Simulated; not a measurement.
Here is an unrelaxed guess for AlIn3N4.

```
Al In N
1.0
     3.61196   -5.10808    0.00000
     3.61196    5.10808    0.00000
     0.00000    0.00000    3.61196
Al In N
1 3 4
Cartesian
  3.6120 0.0000 1.8060
  1.8060 -2.5540 0.0000
  0.0000 0.0000 1.8060
  1.8060 2.5540 0.0000
  5.4179 0.0000 0.0000
  3.6120 -2.5540 1.8060
  3.6120 2.5540 1.8060
  1.8060 0.0000 0.0000
```

The calculation used an electronic-structure code, DFT PBE, scalar-relativistic, plane waves, PAW. Settings: cutoff 420 eV, Γ-centred mesh 4×4×6 on the computed 8-atom cell, Gaussian smearing of 0.10 eV; no spin polarisation.

Formation energies are uncorrected and refer to the elements' standard structures at the same level (N₂ as a molecule).

Q: Estimate its pressure, forces and energy as it stands.

A: The pressure is -25.5 GPa (the mean over three directions, positive in compression), the largest force is 0.73 eV/Å, and the energy is +0.65 eV/atom against the elements. The shortest distance is 2.55 Å.

Q: How much does it gain on relaxing, and where does it end?

A: Relaxing gains about 0.56 eV/atom in 14 ionic steps and ends at +0.085 eV/atom on the finer mesh. The symmetry stays Cmmm (No. 65). The volume per atom shrinks by 28.2 %, from 16.7 to 12.0 Å³. The shortest distance goes from 2.55 Å (Al–N and In–N) to 2.10 Å (Al–N). Conventional cell: a = 6.464 Å, b = 9.150 Å, c = 3.234 Å. Around Al lie 6 N at 2.10–2.22 Å; In on a site of symmetry 2/m is surrounded by 6 N at 2.29 Å; around N on a site of symmetry 2mm lie 2 Al at 2.22 Å and 4 In at 2.29–2.36 Å; 2 more sites not described.

The last run used an 8×8×12 mesh (in the run's order of axes) for its 8-atom cell and Gaussian smearing of 0.01 eV. The relaxation can't lower the symmetry of the start. A structure relaxed within its symmetry needn't be a true minimum.

Wall time of the runs with 8 atoms in the input, where recorded: PBE single point (2 runs), 6.4 to 32 s each; PBE cell relaxation (2 runs), 45 s to 3.7 min each. They ran on one thread of Arm Neoverse V2. Launch command: `dft run input.yaml --threads 1 --pin off --max-ram 2560MiB --backend cpu --events-out ev --progress --plain --runs-dir out`. The times give a sense of scale, and aren't a controlled comparison. The hosts were shared, so the times are rough. The program was a development build.
